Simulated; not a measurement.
Theory: DFT PBE, scalar-relativistic, plane waves, PAW. Settings: cutoff 420 eV, Γ-centred meshes spaced at most about 0.3 Å⁻¹, and about 0.25 Å⁻¹ or finer for metals (2π included), Gaussian smearing. No spin polarisation.

All energies are static (0 K, no zero-point motion).

Compare these two cells of In2SiH2, each relaxed at this level.

1.

```yaml
crystal:
  lattice:
    - [5.97425, 0.00000, 0.00000]
    - [0.00000, 11.85455, 0.00000]
    - [0.00000, 0.00000, 3.93362]
  atoms:
    - { symbol: In, position: [0.00000, 0.35442, 0.50000] }
    - { symbol: In, position: [0.50000, 0.64558, 0.50000] }
    - { symbol: In, position: [0.00000, 0.64558, 0.50000] }
    - { symbol: In, position: [0.50000, 0.35442, 0.50000] }
    - { symbol: Si, position: [0.25000, 0.50000, 0.99997] }
    - { symbol: Si, position: [0.75000, 0.50000, 0.00003] }
    - { symbol: H, position: [0.81285, 0.00000, 0.23421] }
    - { symbol: H, position: [0.68715, 0.00000, 0.23421] }
    - { symbol: H, position: [0.18715, 0.00000, 0.76579] }
    - { symbol: H, position: [0.31285, 0.00000, 0.76579] }
```

2.

```yaml
crystal:
  lattice:
    - [4.65226, 0.00000, 0.00000]
    - [-2.32613, 4.02898, 0.00000]
    - [0.00000, 0.00000, 5.49157]
  atoms:
    - { symbol: In, position: [0.66667, 0.33333, 0.50000] }
    - { symbol: In, position: [0.00000, 0.00000, 0.00000] }
    - { symbol: Si, position: [0.66667, 0.33333, 0.00000] }
    - { symbol: H, position: [0.33333, 0.66667, 0.56936] }
    - { symbol: H, position: [0.33333, 0.66667, 0.43064] }
```

Question: Which is lower in energy, and by how much?

Answer: Cell 1 is lower, by 48 meV/atom. Cell 1 has space group Pmma (No. 51), 27.9 Å³/atom and no gap on its mesh; cell 2 has space group P-6m2 (No. 187), 20.6 Å³/atom and no gap. The shortest distance is 0.75 Å (H–H) in cell 1 and 0.76 Å (H–H) in cell 2. Cell 1 and cell 2 both hold H–H pairs as short as in free H₂ molecules. Even the lower one lies +0.26 eV/atom against the reference forms of the elements (uncorrected), so neither is stable at this level. In cell 1, around In lie 2 In at 2.99 Å and 4 Si at 3.01 Å; around Si lie 2 Si at 2.99 Å and 8 In at 3.01 Å; H is surrounded by 1 H at 0.75 Å. In cell 2, In on its first site has 6 H at 2.71 Å and 2 Si at 2.75 Å; around Si lie 5 In at 2.69–2.75 Å; H has 1 H at 0.76 Å and 3 In at 2.71 Å; 1 more site not described. Both come from invented guesses. The lowest form computed isn't among them: it has space group I4/mmm (No. 139), 16.7 Å³/atom and lies 34 meV/atom below the best shown.

No dispersion correction is applied, so the spacing and binding between layers, chains or molecules are poorly described (Pmma), and this can change margins and order among such cells. With hydrogen, zero-point motion can shift such differences by 10 meV/atom or more. Cells relaxed within their symmetry can be saddle points. Some structure types and database cells were kept out of the candidates from the start, so a known form may be missing.
